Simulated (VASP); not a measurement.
Here is a VASP 6.6.1 calculation.

INCAR

```
ALGO = Normal
DIPOL = 0.5 0.5 0.292
EDIFF = 1E-7
ENCUT = 520
GGA = PE
GGA_COMPAT = False
IDIPOL = 3
ISIF = 2
ISMEAR = 0
LASPH = True
LCHARG = False
LDIPOL = True
LMAXMIX = 4
LNONCOLLINEAR = True
LORBIT = 11
LORBMOM = True
LREAL = False
LSORBIT = True
LWAVE = False
MAGMOM = 0 0 0 0 0 0 0 0 0
NBANDS = 39
NELM = 150
PREC = Accurate
SIGMA = 0.01
```

File KPOINTS:

```
k-points
0
Gamma
  9 9 1
```

The input POSCAR:

```
WS2
1.0
    3.1803122840      0.0000000000      0.0000000000
   -1.5901561420      2.7542312299      0.0000000000
    0.0000000000      0.0000000000     30.8325707176
W S
1 2
Direct
    0.3333333333      0.6666666667      0.2918991116
    0.6666666667      0.3333333333      0.3424814132
    0.6666666667      0.3333333333      0.2413168099
```

Potentials or basis: VASP PAW PBE potentials, release 64 (W_sv, S).

Command:

```sh
$ cat potpaw_PBE.64/W_sv/POTCAR potpaw_PBE.64/S/POTCAR > POTCAR
$ mpirun -np 1 vasp_ncl > vasp.out
```

Predict the largest force.

0.308 eV/Å.

What does it give for the net moment?

0.00 μB per cell.

Moments on the atoms (μB; x, y, z):
```
W   0.00 0.00 0.00
S   0.00 0.00 0.00
S   0.00 0.00 0.00
```

Time and hardware: the PBE single point with spin-orbit coupling behind this (3 atoms in its input) took 12 min on one MPI rank of Intel Xeon 6975P-C (Granite Rapids). The host was shared with other jobs.
